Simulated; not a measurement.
**EuF$_{2}$: reading a single point**

```
CELL_PARAMETERS angstrom
0.00000 2.94063 2.94063
2.94063 0.00000 2.94063
2.94063 2.94063 0.00000
ATOMIC_POSITIONS crystal
Eu 0.00000 0.00000 0.00000
F 0.25000 0.25000 0.25000
F 0.75000 0.75000 0.75000
```

Single point with PBE, with U_eff = 5.28 eV on Eu f (all-electron-ortho-atomic projectors), collinear spin. Cutoff 420 eV, PAW datasets, 5×5×5 Γ-centred k mesh, fermi-dirac filling (width 0.1 eV).

Magnetic state (reached from a saved solution, and it need not be the lowest): Eu1 up.

Task: How large are the moments?

Result: Eu1 +6.96 μB of spin moment in Bader basins; net size 7.00 μB a cell.

Task: Is there a gap, and of what kind?

Result: The gap is 2.20 eV, indirect or between spins (the least direct gap found is 2.32 eV).

Task: Which element gives electrons and which takes them?

Result: Bader charges in e: Eu +1.67, F -0.84. In the mean Eu gives up most and F takes most.

Task: What does the stress say?

Result: The pressure is 0.8 GPa (compression positive), so with the atoms held at these fractions the cell would first expand.

Task: What do density and ELF say about some of the short contacts?

Result: Eu–F at 2.55 Å: least valence density 0.22 e/Å³ and ELF 0.07 there. F–F at 2.94 Å: least valence density 0.06 e/Å³ and ELF 0.02 there, a closed-shell (ionic or weak) contact. Both are smooth PAW fields, read partly inside the augmentation spheres.

Task: What is the character of the valence top and the conduction bottom?

Result: Within 0.7 eV of the edges, the states project mainly on Eu f (98 %) below the gap and on Eu s (71 %) and F s (15 %) above it.

Origin: a known structure type with other elements, at an estimated volume, so it need not be a known compound.

Run time: the run behind this (3 atoms in its input) took 14 s of wall time on one thread (processor not recorded). The program was a development build.
